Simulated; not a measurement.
## What a trial cell of Cd₅O₂ relaxes into

Level of theory: DFT PBE, scalar-relativistic, plane waves, PAW. Cutoff 420 eV, Gaussian smearing, Γ-centred meshes. Cell and atoms relax first on a coarse mesh, the cell is then made exact in the group found at 0.06 to 0.08 Å, and last on a converged mesh; the steps can't lower the symmetry of their start. No spin polarisation.

Recipe of this trial structure of Cd₅O₂: species swapped into a database cell of Cu5Ge2 (R-3m, No. 166), with Cd on the Cu sites and O on the Ge sites. Its size is a rough estimate.

```
Cd O
1.0
     2.27987    1.31629    7.37773
    -2.27987    1.31629    7.37773
     0.00000   -2.63257    7.37773
Cd O
5 2
Direct
  0.62298 0.62298 0.62298
  0.12652 0.12652 0.12652
  0.37702 0.37702 0.37702
  0.87348 0.87348 0.87348
  0.00000 0.00000 0.00000
  0.24840 0.24840 0.24840
  0.75160 0.75160 0.75160
```

The zero of energy is the elements' standard structures at the same level (O₂ as a molecule); no fitted shifts are applied.

Problem. Where does the relaxation end?

Solution. The symmetry stays R-3m (No. 166). The volume per atom grows by 9.1 %, from 19.0 to 20.7 Å³. The shortest distance goes from 2.70 Å (Cd–O) to 2.19 Å (Cd–O). The ratio c/a of the conventional cell changes by a factor of 1.89. Conventional cell: a = 3.796 Å, c = 34.848 Å. Cd on a site of symmetry 3m is surrounded by 3 Cd at 3.04 Å, 3 Cd at 3.29 Å, 3 O at 3.34 Å and 6 Cd at 3.80 Å; Cd on a second site of symmetry 3m is surrounded by 3 O at 2.19 Å, 1 O at 2.44 Å, 6 Cd at 3.29–3.33 Å and 6 Cd at 3.80 Å; around Cd on a site of symmetry -3m lie 6 Cd at 3.04 Å; O has 3 Cd at 2.19 Å, 1 Cd at 2.44 Å, 3 O at 3.23 Å and 3 Cd at 3.34 Å.

```cif
data_structure
_symmetry_space_group_name_H-M 'P 1'
_symmetry_Int_Tables_number 1
_cell_length_a 11.8210
_cell_length_b 11.8210
_cell_length_c 11.8210
_cell_angle_alpha 18.481
_cell_angle_beta 18.481
_cell_angle_gamma 18.481
_cell_volume 144.99
loop_
_atom_site_label
_atom_site_type_symbol
_atom_site_fract_x
_atom_site_fract_y
_atom_site_fract_z
_atom_site_occupancy
Cd1 Cd 0.60624 0.60624 0.60624 1
Cd2 Cd 0.13073 0.13073 0.13073 1
Cd3 Cd 0.39376 0.39376 0.39376 1
Cd4 Cd 0.86927 0.86927 0.86927 1
Cd5 Cd 0.00000 0.00000 0.00000 1
O1 O 0.20071 0.20071 0.20071 1
O2 O 0.79929 0.79929 0.79929 1
```

Problem. Give its energy and gap.

Solution. The energy over the elements is −0.41 eV/atom. The gap on the 12×12×12 mesh of the 7-atom cell is 0 eV (a metal).

The last run used Gaussian smearing of 0.10 eV. Symmetry constrained the relaxation, so the result can be a saddle point. Another cell of the same search, in P-3m1, lies 108 meV/atom lower, so this cell isn't the stable form at this level.

Run times: 6 of the runs behind this (inputs of 7 atoms; 1 unconverged or failed) lasted 26 s to 2.8 min of wall time each (median 67 s), on one thread of Intel Xeon 6975P-C (Granite Rapids). For example: PBE single point (2 runs), 26 to 28 s each; PBE cell relaxation (3 runs), 70 s to 2.8 min each. Launch command: `dft run input.yaml --threads 1 --pin off --max-ram 2560MiB --backend cpu --events-out ev --progress --plain --runs-dir out`. This isn't a like-for-like benchmark. The hosts were shared, and the program was a development build.
